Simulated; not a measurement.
Elements on the sites of an ideal zinc blende lattice, at a guessed lattice constant:

```
CELL_PARAMETERS angstrom
2.84749 2.84749 5.69498
-2.84749 -2.84749 5.69498
8.54247 -5.69498 2.84749
ATOMIC_POSITIONS crystal
Cu 0.20000 0.00000 0.60000
Cu 0.60000 0.00000 0.80000
Cu 0.00000 0.00000 0.00000
Cu 0.80000 0.00000 0.40000
Cu 0.50000 0.50000 0.00000
Zn 0.10000 0.50000 0.80000
Zn 0.40000 0.00000 0.20000
Ga 0.90000 0.50000 0.20000
Ge 0.30000 0.50000 0.40000
Ge 0.70000 0.50000 0.60000
Se 0.57500 0.87500 0.60000
Se 0.47500 0.37500 0.80000
Se 0.97500 0.87500 0.80000
Se 0.37500 0.87500 0.00000
Se 0.77500 0.87500 0.20000
Se 0.67500 0.37500 0.40000
Se 0.17500 0.87500 0.40000
Se 0.07500 0.37500 0.60000
Se 0.87500 0.37500 0.00000
Se 0.27500 0.37500 0.20000
```

Cell and atoms were relaxed without symmetry on coarser meshes and computed once more. Theory: DFT PBE, scalar-relativistic, plane waves, PAW.

Plane waves to 420 eV, a k mesh through Γ of 5×5×4 on the computed 20-atom cell and Gaussian smearing (0.10 eV); no spin polarisation.

The relaxation ran on 2×2×2 (shifted) and then 3×3×2 k points with a smearing of 0.1 eV, from sites shaken by 0.02 Å.

Task: What does the relaxation give?

Result: A volume of 22.98 Å³/atom and no gap on the mesh. It lies 0.32 eV/atom below the elements' standard states (static lattices, no corrections for gases). The atoms leave their sites by 0.13 Å (root mean square) and 0.20 Å at most, and the cell stretches by up to 1.2 % at fixed volume.

```
Cu Zn Ga Ge Se
1.0
     2.85898    2.87965    5.75802
    -2.81112   -2.79338    5.69064
     8.50656   -5.64071    2.85513
Cu Zn Ga Ge Se
5 2 1 2 10
Direct
  0.20072 0.98153 0.60414
  0.60675 0.98947 0.80259
  0.00842 0.99233 0.99713
  0.80227 0.97093 0.40236
  0.50472 0.51125 0.99422
  0.08884 0.52319 0.81255
  0.40745 0.97769 0.18901
  0.90291 0.51061 0.19018
  0.29223 0.51260 0.40024
  0.68399 0.51417 0.61041
  0.56479 0.88844 0.60358
  0.47479 0.36456 0.80378
  0.96674 0.89108 0.80244
  0.37221 0.87860 0.99037
  0.77675 0.88327 0.19733
  0.70072 0.35426 0.40013
  0.16178 0.89362 0.40166
  0.06385 0.36588 0.60833
  0.87012 0.36732 0.00231
  0.28168 0.37516 0.18784
```

Cost: 2 runs of about 22 core-minutes in all (earlier runs that led there not counted), on Arm Neoverse V2 (shared hosts).